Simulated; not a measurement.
Zn5CdSe6: stable or not

It was reached by relaxing an invented guess, and it needn't be the stable form of this composition.

All numbers below come from DFT PBE, scalar-relativistic, plane waves, PAW. Plane waves to 420 eV, a 6×6×4 mesh through Γ for the 12-atom cell and 0.02 eV Gaussian smearing; no spin polarisation.

```cif
data_structure
_symmetry_space_group_name_H-M 'P31m'
_symmetry_Int_Tables_number 157
_cell_length_a 7.1058
_cell_length_b 7.1058
_cell_length_c 6.7262
_cell_angle_alpha 90.000
_cell_angle_beta 90.000
_cell_angle_gamma 120.000
_cell_volume 294.12
loop_
_atom_site_label
_atom_site_type_symbol
_atom_site_symmetry_multiplicity
_atom_site_Wyckoff_symbol
_atom_site_fract_x
_atom_site_fract_y
_atom_site_fract_z
_atom_site_occupancy
Zn1 Zn 2 b 0.66667 0.33333 0.00565 1
Zn2 Zn 3 c 0.33891 0.00000 0.50466 1
Cd1 Cd 1 a 0.00000 0.00000 0.00636 1
Se1 Se 1 a 0.00000 0.00000 0.40327 1
Se2 Se 2 b 0.66667 0.33333 0.37631 1
Se3 Se 3 c 0.35267 0.00000 0.87416 1
```

Energies over the elements count from the elements' standard structures at the same level, with no fitted energy shifts.

**Question.** These tests were run: energy against the elements; random kick, then relaxation without symmetry; phonons at Γ; elastic tensor. What do they show?

**Answer.**

| test | result |
| --- | --- |
| energy against the elements | −0.691 eV/atom |
| random kick, then relaxation without symmetry | returns |
| phonons at Γ | lowest optical mode 48 cm⁻¹ |
| elastic tensor | least eigenvalue 20 GPa |

It fails none of these tests. Whether a mixture of other phases lies lower isn't tested here. Phonons away from Γ weren't computed.

The reference form of Se is held partly by dispersion forces, which this level lacks. The kick test ran on a coarse mesh. The run for the phonons used a 6×6×4 k mesh. The run for the elastic tensor used a 6×6×4 k mesh.

Wall-clock times, where recorded: PBE single point (12 atoms), 3.7 s; PBE cell relaxation (2 runs, 12 atoms), 22 to 32 s each; PBE elastic-constant run (12 atoms), 19 min; PBE phonon run, 34 min. They ran on 4 threads of Intel Xeon 6975P-C (Granite Rapids). Launch command: `dft run input.yaml --threads 4 --pin off --max-ram 8192MiB --backend cpu --events-out ev --progress --plain --runs-dir out`. Each time covers all that its run computed. The hosts were shared, and the program was a development build.
